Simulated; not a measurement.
## From PBEsol to G0W0: AlGa5P6 (zincblende [001] superlattice)

Wanted: the gap of AlGa5P6 (zincblende [001] superlattice) with a many-body correction, and the time that it takes.

Main program and level: unnamed code; PBEsol, then G0W0 on it, plane waves, PAW.

## Step 1: The starting structure

The cell holds 12 atoms: 5 Ga, 6 P and 1 Al. Cell: a = 3.854 Å, b = 3.854 Å, c = 16.351 Å, α = 90.0°, β = 90.0°, γ = 90.0°. It derives from GaP. Regions: GaP, 10 atoms (5 Ga and 5 P); AlP, 2 atoms (1 Al and 1 P). The structure's axis is c.

The start is a generated structure, not a measured one.

The logs state that the PAW files were generated under PBE.

## Step 2: Relaxing the structure

The structure is relaxed first.

This step: DFT, PBEsol, plane waves, PAW; PAW set soft_1.

The input, input.yaml:

```yaml
crystal:
  lattice:
    - [3.8542622876, 0.0, 0.0]
    - [0.0, 3.8542622876, 0.0]
    - [0.0, 0.0, 16.3512500344]
  atoms:
    - { symbol: Ga, position: [0.0, 0.0, 0.0416730372] }
    - { symbol: P, position: [0.5, 0.0, 0.1250038223] }
    - { symbol: Ga, position: [0.5, 0.5, 0.2083346074] }
    - { symbol: P, position: [0.0, 0.5, 0.2916653926] }
    - { symbol: Ga, position: [0.0, 0.0, 0.3749961777] }
    - { symbol: P, position: [0.5, 0.0, 0.4583269628] }
    - { symbol: Ga, position: [0.5, 0.5, 0.5416577479] }
    - { symbol: P, position: [0.0, 0.5, 0.624988533] }
    - { symbol: Ga, position: [0.0, 0.0, 0.7083193181] }
    - { symbol: P, position: [0.5, 0.0, 0.7916501032] }
    - { symbol: Al, position: [0.5, 0.5, 0.8749808883] }
    - { symbol: P, position: [0.0, 0.5, 0.9583269628] }
kpoints:
  mp_grid: { grid: [6, 6, 2] }
hamiltonian:
  xc: pbesol
  pseudopotentials: { kind: paw, paw: { folder: soft_1 }, xc_functional: pbe }
scf:
  occupations: { method: fermi_dirac, width: 0.02 }
relax:
  f_tol: 0.015
  max_steps: 100
  cell: {}
```

Started as:

```sh
> dft run input.yaml --threads 3 --pin off --max-ram 92160MiB --backend cuda --events-out ev --progress --plain --runs-dir out --devices 1 --max-vram 13GiB
```

Numbers of over 12 decimals in the logs are rounded to 6 here.

The log of the run:

```text
Warning: at least one further symmetry operation maps every atom of the structure, as the run holds it, onto an atom to within 2.55e-5 (fractional), and is not used: no operation is sought that the atoms, as the run holds them, miss by more than 2.00e-5, twice crystal.symmetry.tolerance (1.0e-5). The run uses 4 unitary operations. The run imposes no operation that its atoms and lattice do not hold. Figures that only  [...]
GPUs: using 1 of 1 available (devices: 1).
Engine: dft, x86_64-unknown-linux-gnu
Pseudopotentials: kind: paw
Pseudopotential: Ga, paw, valence charge 13, recommended cutoff 420 eV (normal), soft_1/Ga.paw
Pseudopotential: P, paw, valence charge 5, recommended cutoff 420 eV (normal), soft_1/P.paw
Pseudopotential: Al, paw, valence charge 3, recommended cutoff 420 eV (normal), soft_1/Al.paw
Functional definition: PBEsol
  exchange = pbesol_x
  correlation = pbesol_c
device memory: the entry about to start is reckoned to put 4.0 GiB on a device that reports 27.5 GiB free (of which the cap on the GPU budget leaves the run 13.0 GiB)
GPU FFT provider: cuFFT
GPU libraries: cuBLAS 13.8.2, cuFFT 12.4.0, cuSOLVER 12.3.4
Crystal: 12 atoms, lattice volume = 242.903 Å³
Basis set: ecut = 420 eV, 4743 PW (Γ), exchange–correlation on 54×54×240 points (8 copies of the dense FFT grid, shifted against one another)
Bands: 61, of which v1, the nominal top of the filled ones, is band 49 counted from 1 (48 counted from 0)
Symmetry: 4 space group operations
Space group: Pmm2 (ITA 25), of the structure as read, at distance tolerance 6.2e-5 Å
k-points: 32 of 72
Non-local potential: Ga, projectors of the file, l = 0: 2, l = 1: 2, l = 2: 3, l = 3: 1
Non-local potential: P, projectors of the file, l = 0: 2, l = 1: 2, l = 2: 1
Non-local potential: Al, projectors of the file, l = 0: 2, l = 1: 2, l = 2: 1
PAW form: soft (Blöchl's): semilocal exchange-correlation on the pseudo side does not see the compensation charge
PAW frozen core: Ga, regenerated for the run's functional, and the local potential with it (the file was generated under x = pbe(κ = 0.804, μ = 0.219515), c = pbe(β = 0.066725))
PAW frozen core: P, regenerated for the run's functional, and the local potential with it (the file was generated under x = pbe(κ = 0.804, μ = 0.219515), c = pbe(β = 0.066725))
PAW frozen core: Al, regenerated for the run's functional, and the local potential with it (the file was generated under x = pbe(κ = 0.804, μ = 0.219515), c = pbe(β = 0.066725))
PAW one-centre angular grid: Ga, 590 points (default); XC on 64 Gauss nodes
PAW one-centre angular grid: P, 110 points (default); XC on 64 Gauss nodes
PAW one-centre angular grid: Al, 110 points (default); XC on 64 Gauss nodes
Initial density: superposition of atomic densities (chi_scale 0.1, normalization cell, long waves kept (reshape's long-wave potential 0.01 eV rms))
Initial wavefunctions: pseudopotential atomic-orbital guess
GPU buffer pool allocated for 87480 grid points (all kernels)
GPU transforms: local potential and band sums: pruned to the plane-wave sphere, on 25×25×120
Functional: x = pbesol(κ = 0.804, μ = 0.123457), c = pbesol(β = 0.046)
SCF iter   1: F=—  HF=-23687.105741 eV  |F-HF|=—  |Δ(HF+E_count)|=         —  Δρ=4.56e-2  dr2=4.16e0  ethr=3.10e-3  ⟨swp⟩=8.2  Hψ=8761  notcnv=0  defer=1
preconditioner: auto → Resta (q_TF=auto, 2.345 Å⁻¹)  ε∞=4.1  [insulator: Δε(μ)=1.783 eV  Ē_g=13.314 eV  σ=0.020 eV  W_gap=1.00  n_scr=60 (ndim 8)  ℏωp=23.6 eV  f_vac=0.000  D(μ)=0.00/eV (n_scr^D=0)  ε∞_Penn≈4.1]
SCF iter   2: F=—  HF=-23686.247587 eV  |F-HF|=—  |Δ(HF+E_count)|=   8.58e-1  Δρ=2.54e-2  dr2=1.16e0  ethr=3.10e-3  ⟨swp⟩=2.3  Hψ=2961  notcnv=0  defer=183
SCF iter   3: F=—  HF=-23686.025382 eV  |F-HF|=—  |Δ(HF+E_count)|=   2.22e-1  Δρ=4.59e-3  dr2=6.06e-2  ethr=1.19e-3  ⟨swp⟩=3.0  Hψ=3539  notcnv=0  defer=183
SCF iter   4: F=—  HF=-23685.993732 eV  |F-HF|=—  |Δ(HF+E_count)|=   3.17e-2  Δρ=1.98e-3  dr2=1.27e-2  ethr=6.19e-5  ⟨swp⟩=3.1  Hψ=3738  notcnv=0  defer=183
SCF iter   5: F=—  HF=-23685.992407 eV  |F-HF|=—  |Δ(HF+E_count)|=   1.33e-3  Δρ=7.84e-4  dr2=1.60e-3  ethr=1.30e-5  ⟨swp⟩=2.0  Hψ=3570  notcnv=0  defer=183
SCF iter   6: F=—  HF=-23685.993511 eV  |F-HF|=—  |Δ(HF+E_count)|=   1.10e-3  Δρ=1.14e-4  dr2=9.38e-5  ethr=1.64e-6  ⟨swp⟩=2.2  Hψ=2814  notcnv=0  defer=183
SCF iter   7: F=—  HF=-23685.993782 eV  |F-HF|=—  |Δ(HF+E_count)|=   2.71e-4  Δρ=4.27e-5  dr2=1.59e-5  ethr=9.57e-8  ⟨swp⟩=2.0  Hψ=3406  notcnv=0  defer=183
SCF iter   8: F=—  HF=-23685.993784 eV  |F-HF|=—  |Δ(HF+E_count)|=   1.79e-6  Δρ=1.63e-5  dr2=4.15e-7  ethr=1.62e-8  ⟨swp⟩=2.2  Hψ=3187  notcnv=0  defer=183
SCF iter   9: F=—  HF=-23685.993785 eV  |F-HF|=—  |Δ(HF+E_count)|=   9.79e-7  Δρ=5.75e-6  dr2=1.03e-7  ethr=1.02e-10  ⟨swp⟩=5.4  Hψ=7402  notcnv=0
SCF iter  10: F=-23685.993785 eV  HF=-23685.993785 eV  |F-HF|=5.00e-8  |Δ(HF+E_count)|=   3.09e-8  Δρ=3.00e-6  dr2=2.77e-8  ethr=1.02e-10  ⟨swp⟩=4.9  Hψ=7171  notcnv=0
SCF 1 converged in 10 iterations: F = -23685.993785 eV  dr2 = 2.77e-8
  greatest PAW one-centre occupation: 0.994 electrons in one spin orbital (limit 2), on the Ga atom at site 0 (counted from 0), in its partial waves of l = 2
relax step   1: F+E_penalty+E_count = -23685.99378463 eV  Δ(F+E_penalty+E_count) = +0.000e0 eV  max|allowed force component| = 4.242e-2 eV/Å  Δτ_max = 0.0000 Å  P = -0.267 GPa  Ω = 242.903 Å³  (10 SCF iters, dr2 threshold 1.00e-7 eV, accepted)
[...]
relax step   2: F+E_penalty+E_count = -23685.99536569 eV  Δ(F+E_penalty+E_count) = -1.581e-3 eV  max|allowed force component| = 2.153e-3 eV/Å  Δτ_max = 0.0099 Å  P = -0.071 GPa  Ω = 242.329 Å³  energy of the carried Pulay correction = +7.616e-5 eV  (5 SCF iters, dr2 threshold 3.67e-7 eV, accepted)
[...]
relax step   3: F+E_penalty+E_count = -23685.99546474 eV  Δ(F+E_penalty+E_count) = -9.905e-5 eV  max|allowed force component| = 1.042e-3 eV/Å  Δτ_max = 0.0005 Å  P = -0.007 GPa  Ω = 242.147 Å³  energy of the carried Pulay correction = +1.003e-4 eV  (5 SCF iters, dr2 threshold 2.15e-8 eV, accepted)
[...]
relax step   4: F+E_penalty+E_count = -23685.99536506 eV  Δ(F+E_penalty+E_count) = +9.969e-5 eV  max|allowed force component| = 1.028e-3 eV/Å  Δτ_max = 0.0000 Å  P = -0.007 GPa  Ω = 242.147 Å³  stress off target by 8.45e-3 GPa  SCF on the basis re-selected at this cell (its energy is not comparable with the rows above)  (5 SCF iters)
basis re-selected at this cell: Δ(F+E_penalty+E_count) = +9.969e-5 eV, ΔP = -0.000 GPa vs the last step (what re-selecting the basis moved, of the pressure what is left beyond the Pulay correction that the steps carried, after the strain that the cell walked since its last selection, with what the two solves' SCF thresholds leave and, on support functions, any second-order correction that the steps lacked; it is no m [...]
SCF converged after 5 iterations
Free energy (F): -23685.995365 eV
Harris-Foulkes:  -23685.995365 eV  (|F-HF|=2.91e-11)
Internal energy: -23685.995365 eV  (E = F + TS)
E sigma→0 (E₀):  -23685.995365 eV
Fermi energy:    7.411378 eV
--- Per-component energies (eV) ---
  E_band       = -307.904477
  E_kinetic    = 995.890186
  E_local      = -9889.206326  (includes V_loc(G=0)·N_el)
  E_nonlocal   = -252.930160
  E_hartree    = 5802.511967
  E_xc         = -785.460612
  E_vxc        = -677.281004  (∫ρ·V_xc dr)
  E_paw        = -13478.852500  (= ΣΔE_a)
  E_vpaw       = -2089.399365  (= ΣTr[D̂ρ^β])
  E_aug_tail   = -0.001052  (compensation charges beyond the density's cutoff)
  E_ewald      = -6082.557481
  E_core_change = 4.610611  (= ΣΔE_core)
  E_smearing   = -0.000000  (= −TS)
  E_closure    = -0.000000  (closes the sum)
  Σ components = -23685.995365   (vs F -23685.995365, Δ=0.00e0)
--- Forces (eV/Å), atoms counted from 1 ---
  atom   1  Ga     0.00000000    -0.00000000    -0.00081815
  atom   2  P      0.00000000     0.00000000    -0.00034981
  atom   3  Ga    -0.00000000    -0.00000000     0.00009700
  atom   4  P     -0.00000000     0.00000000     0.00005660
  atom   5  Ga    -0.00000000    -0.00000000     0.00000157
  atom   6  P      0.00000000     0.00000000    -0.00005751
  atom   7  Ga    -0.00000000    -0.00000000    -0.00011086
  atom   8  P     -0.00000000    -0.00000000     0.00037240
  atom   9  Ga     0.00000000    -0.00000000     0.00083400
  atom  10  P     -0.00000000    -0.00000000     0.00102809
  atom  11  Al     0.00000000     0.00000000    -0.00002535
  atom  12  P     -0.00000000     0.00000000    -0.00102796
  max |Σ_I F_I| component: 2.14e-8 eV/Å
--- Stress (GPa, compression-positive) ---
       -0.006656       0.000000       0.000000
        0.000000      -0.006695       0.000000
        0.000000       0.000000      -0.008447
  P = ⅓ Tr σ = -0.0073 GPa (-0.073 kbar)
--- Band table (eV; the first three rows and the last of 32) ---
  k-point 0: bands = [... 45 lower, 5.7707, 6.6929, 6.6975, 6.6975, 8.1574, 8.3599, 8.4040, 8.4214, ... 8 higher]
  k-point 1: bands = [... 45 lower, 6.3085, 6.3085, 6.4448, 6.4448, 8.1073, 8.2443, 8.7443, 8.7802, ... 8 higher]
  k-point 2: bands = [... 45 lower, 5.8739, 5.9242, 6.0689, 6.5937, 8.5110, 8.9627, 9.0573, 9.3984, ... 8 higher]
  k-point 31: bands = [... 45 lower, 3.8159, 3.8572, 3.8749, 3.8749, 8.6175, 8.6175, 8.8038, 8.8410, ... 8 higher]
--- Relaxed structure (3 steps of the walk, 3 accepted, 1 SCFs on fresh bases) ---
  F+E_penalty+E_count = -23685.99536506 eV   max|allowed force component| = 1.028e-3 eV/Å   (the final SCF, on the basis selected at the relaxed cell)
  cell:  # Å, volume = 242.1473 Å³
    - [3.853124, 0.0, 0.0]
    - [0.0, 3.853124, 0.0]
    - [0.0, 0.0, 16.309989]
  atoms:
    - { symbol: Ga, position: [0.0, 0.0, 0.042304] }
    - { symbol: P, position: [0.5, 0.0, 0.125514] }
    - { symbol: Ga, position: [0.5, 0.500000, 0.208657] }
    - { symbol: P, position: [0.0, 0.500000, 0.291824] }
    - { symbol: Ga, position: [0.0, 0.0, 0.374994] }
    - { symbol: P, position: [0.5, 0.0, 0.458164] }
    - { symbol: Ga, position: [0.5, 0.500000, 0.541330] }
    - { symbol: P, position: [0.0, 0.500000, 0.624473] }
    - { symbol: Ga, position: [0.0, 0.0, 0.707683] }
    - { symbol: P, position: [0.5, 0.0, 0.791203] }
    - { symbol: Al, position: [0.5, 0.500000, 0.874994] }
    - { symbol: P, position: [0.0, 0.500000, 0.958784] }
```

The job ended after 13 s (1 × NVIDIA H100 80GB HBM3 (shared by 6 runs) with 3 threads of AMD EPYC 7R13 (Zen 3), shared host; peak memory 0.99 GiB; 18 s of CPU time).

Step by step:

| step | energy less that of the first step (eV) | largest force component (eV/Å) | pressure (GPa) | volume (Å³) |
| --- | --- | --- | --- | --- |
| 1 | 0.0000 | 0.0424 | -0.27 | 242.90 |
| 2 | -0.0016 | 0.0022 | -0.07 | 242.33 |
| 3 | -0.0017 | 0.0010 | -0.01 | 242.15 |
| 4* | -0.0016 | 0.0010 | -0.01 | 242.15 |

Relaxation steps marked * repeat the geometry before them on a plane-wave basis chosen anew for their cell, so energy and pressure can jump there.

Forces are held to the 4 operations that the run works with; a distortion that breaks them can't arise in this run.

| cell as run | before | after | change |
| --- | --- | --- | --- |
| a (Å) | 3.854 | 3.853 | -0.0 % |
| b (Å) | 3.854 | 3.853 | -0.0 % |
| c (Å) | 16.351 | 16.310 | -0.3 % |
| volume (Å³/atom) | 20.24 | 20.18 | -0.3 % |

The atoms that moved most (Å, as changes of fractional coordinates times the final cell):

| atom | dx | dy | dz | length |
| --- | --- | --- | --- | --- |
| Ga9 | 0.000 | 0.000 | -0.010 | 0.010 |
| Ga1 | 0.000 | 0.000 | 0.010 | 0.010 |
| P8 | 0.000 | 0.000 | -0.008 | 0.008 |
| P2 | 0.000 | 0.000 | 0.008 | 0.008 |
| P12 | 0.000 | 0.000 | 0.007 | 0.007 |
| P10 | 0.000 | 0.000 | -0.007 | 0.007 |
| Ga7 | 0.000 | 0.000 | -0.005 | 0.005 |
| Ga3 | 0.000 | 0.000 | 0.005 | 0.005 |

The program's warnings for this run: band table not solved further; near symmetry operation missed by atoms.

(Part 1 of 3 ends here.)

[Paths, hosts, dates, memory and timing lines, banners, echoed tables and standing remarks are left out of the program output.]

[Logs are printed without paths, hosts, clocks, repeated set-up lines and the standing remarks that a program may print on its own settings, such as how far it seeks lower states.]

[Runs of the session that timed out or met a known fault of the program may be left out.]

[Cells called generated may have been cut or substituted from an entry of the Crystallography Open Database or the Materials Project.]

[Hosts, paths, dates, database ids (printed as entryN), source tags and the programs' standing remarks are cut or masked in the printed files.]

[Where an RPA ε∞ is given, it is that of the G0W0 mesh and is not shown converged in it. Names of k-points follow the symmetry that the program found, which can be lower than the space group named. Band edges on a path are those of the sampled points; other points can move an edge, and change direct to indirect where valleys lie close.]

[Hybrid gaps are those of their k-mesh and are not shown converged in it.]
